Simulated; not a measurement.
# SnO: the cost of one run

Program: an electronic-structure code. Level of theory: DFT PBE+D3(BJ), scalar-relativistic, plane waves, PAW. These are calculated values, not measurements.

1 further run of the same task is left out (set aside as unsound or not needed).

**1. The system as given**

The structure is monoclinic, space group P2_1/m (No. 11). Conventional cell: a = 3.940 Å, b = 3.376 Å, c = 22.827 Å, α = 90.00°, β = 90.00°, γ = 90.00°. Sn (site symmetry m) has 3 O at 2.14 to 2.17 Å as nearest neighbours. O (site symmetry m) is surrounded by 3 Sn at 2.14 to 2.17 Å.

Coordinates:

```
CELL_PARAMETERS angstrom
3.93973 0.00000 0.00000
0.00000 3.37629 0.00000
0.00000 0.00000 22.82681
ATOMIC_POSITIONS crystal
Sn 0.12895 0.25000 0.31382
Sn 0.62895 0.75000 0.19714
O 0.43105 0.75000 0.28463
O 0.93105 0.25000 0.22632
Sn 0.62895 0.25000 0.60573
Sn 0.12895 0.75000 0.48905
O 0.32684 0.75000 0.57654
O 0.82684 0.25000 0.51823
```

This is the geometry of the first run shown, built on a cell relaxed beforehand with the same method.

**2. Plan of the line**

Atoms count from 1 in the order of the input.

The upper layer of a bilayer is slid over the lower one; relaxed at each slide: nothing; the origin of the map has Sn6 above Sn1; the distance between the facing planes is held at 4.00 Å.

First coordinate, slide of the upper layer along the first cell vector, from Sn6 above Sn1: 6 values from 0.000 to 0.833, periodic. Second coordinate, slide of the upper layer along the second cell vector, from Sn6 above Sn1: 6 values from 0.000 to 0.833, periodic.

Nothing else is relaxed. Points are written as (first, second).

The two vectors of the plane (Å): (3.940, 0.000, 0.000); (0.000, 3.376, 0.000).

**3. Grid point (0/6, 3/6) of the map's two axes**

The cell repeats along c, and a dipole correction in the vacuum removes the field between the copies.

Input file input.yaml:

```yaml
crystal:
  lattice:
    - [3.9397257363, 0.0, 0.0]
    - [0.0, 3.3762903393, 0.0]
    - [0.0, 0.0, 22.826812096]
  atoms:
    - { symbol: Sn, position: [0.1289479772, 0.25, 0.3138154385] }
    - { symbol: Sn, position: [0.6289479772, 0.75, 0.1971365945] }
    - { symbol: O, position: [0.4310520228, 0.75, 0.2846288094] }
    - { symbol: O, position: [-0.0689479772, 0.25, 0.2263232236] }
    - { symbol: Sn, position: [0.6289479772, 1.25, 0.605726811] }
    - { symbol: Sn, position: [0.1289479772, 0.75, 0.489047967] }
    - { symbol: O, position: [0.3268439316, 0.75, 0.5765401819] }
    - { symbol: O, position: [0.8268439316, 1.25, 0.5182345961] }
basis:
  ecutwfc: 420
kpoints:
  mp_grid: { grid: [7, 8, 1] }
hamiltonian:
  xc: pbe
  pseudopotentials: { kind: paw, paw: { folder: soft_1 } }
  dispersion: d3bj
scf:
  occupations: { method: gaussian, width: 0.05 }
output:
  forces: true
  eigenvalues: true
efield:
  axis: 3
  dipole_correction: true
  ramp_width: 0.04
```

Run with:

```sh
dft run input.yaml --threads 2 --pin off --max-ram 6144MiB --backend cpu --events-out ev --progress --plain --runs-dir out
```

Q: Estimate wall time and peak memory on 2 threads of Intel Xeon 6975P-C (Granite Rapids), shared host.

About 9.7 s, with a peak of 0.64 GiB.
